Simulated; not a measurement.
# C started on an Al site in zincblende AlAs, 64 atoms, charge −1

All numbers come from an electronic-structure code (PAW, plane waves, no spin–orbit coupling) at the single k point (¼, ¼, ¼) without its symmetry partners. The atoms were relaxed with PBEsol in a fixed cell; other functionals are single points on those atoms unless said otherwise. The valence top and gap of the host come from its small cell on a dense mesh, with the band extrema sought between the mesh points, lined up by the mean potential, PBEsol gap 1.34 eV, HSE06 gap 2.09 eV. The charge correction uses an assumed dielectric constant of 10.1.

Cell: a = 11.348 Å, b = 11.348 Å, c = 11.348 Å, α = 90.00°, β = 90.00°, γ = 90.00°.

Nearest atoms after relaxation, from the placed atom (for vacancies from the middle of the vacant sites): As at 2.16 Å, As at 2.18 Å, As at 2.18 Å, As at 2.18 Å.

Chemical potentials μ are those of reference phases of the elements at zero temperature by the same functional (the usual solids, diamond for C, grey Sn, and the molecules H2, N2, O2, F2, Cl2, Br2 and S8).

```
functional  E(defect) − E(host) − Σ nμ + q·E_VBM (eV)  monopole (eV)  alignment (eV)  formation energy at E_F = VBM (eV)  moment (μB)              wall time, shared host
    PBEsol                                       6.01           0.18           -0.04                                6.15  0 (no spin)  5.7 s on NVIDIA GB300 (relaxation)
     HSE06                                       7.30           0.18           -0.04                                7.44  0 (no spin)                37 s on NVIDIA GB300
```

Problem. How does the monopole term follow by hand for this cubic cell?

Solution. q²·α·e²/(4πε₀)/(2εL) with the Madelung constant α = 2.837 and e²/4πε₀ = 14.40 eV·Å: 1 × 2.837 × 14.40 / (2 × 10.1 × 11.348) = 0.18 eV.

HSE06 one-electron levels near the gap (the ten most localised at most), from the host's valence top, not corrected for the charge's images:

```
level (eV)  spin  filling  atoms sharing it  element of the atom with most weight
     -0.27  both     2.00              51.1                                spread
     -0.27  both     2.00              51.1                                spread
      1.32  both     2.00              17.1                                     C
```

All elements are taken at their own reference at once; growth conditions shift these energies, within the limits that competing phases set.

One k point and a cell of this size can leave errors of several tenths of an eV in such numbers.
